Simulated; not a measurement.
Runs of the program on GePd. Symmetry: Pm-3m, No. 221, cubic system. The conventional cell has a = 3.172 Å, b = 3.172 Å, c = 3.172 Å, α = 90.00°, β = 90.00°, γ = 90.00°. Ge (site symmetry m-3m) is surrounded by 8 Pd at 2.75 Å. Pd (site symmetry m-3m) is surrounded by 8 Ge at 2.75 Å. The cell was built by a generator and needn't be a form met in nature.

```tsv
task	level	potentials or basis	cell	k mesh	cutoff (eV)	points for each segment of the path	mesh quality	gap on the mesh (eV)	pressure (GPa)	relaxed volume (Å³/atom)
relaxation of cell and atoms	r2SCAN	built-in PAW	relaxed	8 × 8 × 8	500	-	not flagged	none	0.0	15.53
band structure	revPBE	built-in PAW	as given	5 × 5 × 5	420	14	coarse	none	0.8	-
single point	PBE	built-in PAW	as given	8 × 8 × 8	420	-	not flagged	none	0.3	-
band structure	RPBE	built-in PAW	as given	5 × 5 × 5	420	14	coarse	none	1.7	-
band structure	PBE	built-in PAW	as given	5 × 5 × 5	420	14	coarse	none	-1.4	-
band structure	HSE06	built-in PAW	as given	5 × 5 × 5	420	4	coarse	none	-	-
band structure	PBEsol	built-in PAW	as given	5 × 5 × 5	420	14	coarse	none	(c)	-
relaxation of cell and atoms	r2SCAN+rVV10	built-in PAW	relaxed	8 × 8 × 8	500	-	not flagged	none	0.0	(a)
band structure	r2SCAN	built-in PAW	as given	5 × 5 × 5	500	14	coarse	none	(b)	-
band structure	BLYP	built-in PAW	as given	5 × 5 × 5	420	14	coarse	none	7.7	-
relaxation of cell and atoms	r2SCAN+D4	built-in PAW	relaxed	8 × 8 × 8	500	-	not flagged	none	0.0	15.38
```

Alike in all rows: no spin polarisation; smearing fermi-dirac 0.05 eV.

**Question.** Fill in the values left out.

**Answer.** (a) 15.34; (b) -5.0; (c) -7.9.

Caveats: some runs use coarse meshes; the PAW data sets come from PBE, with cores solved anew for the run's functional, which leaves a small shift of forces and pressure (some runs); the plane-wave basis is chosen anew once the cell has moved, so the energies of steps on either side of that aren't comparable (some runs); the potentials were made for another functional, which shifts forces and pressure (some runs); pairwise dispersion overbinds metals, which lowers pressure and volume (some runs).

A k mesh can miss the band edges, and the runs leave out spin-orbit coupling on Ge, Pd.

A gap of «none» marks a metal or a gap under the smearing width.

Not every run made on this cell is shown here.

Time and hardware: 11 timed runs behind this (inputs of 2 atoms) took 0.91 s to 1.7 min of wall time each (median 1.6 s), on 1 to 2 threads of Arm Neoverse V1 or Intel Xeon at 2.3 GHz. Of these: PBE single point, 0.91 s on one thread; RPBE band structure, 1.1 s on 2 threads; PBEsol band structure, 1.2 s on 2 threads; revPBE band structure, 1.6 s on 2 threads; r2SCAN cell relaxation, 8.5 s on 2 threads; HSE06 band structure, 1.7 min on 2 threads. Launch command of the longest: `dft run input.yaml --threads 2 --pin off --max-ram 5632MiB --backend cpu --events-out ev --progress --plain --runs-dir out`. This isn't a like-for-like benchmark. The hosts were shared, so the times are rough. The program was a development build.
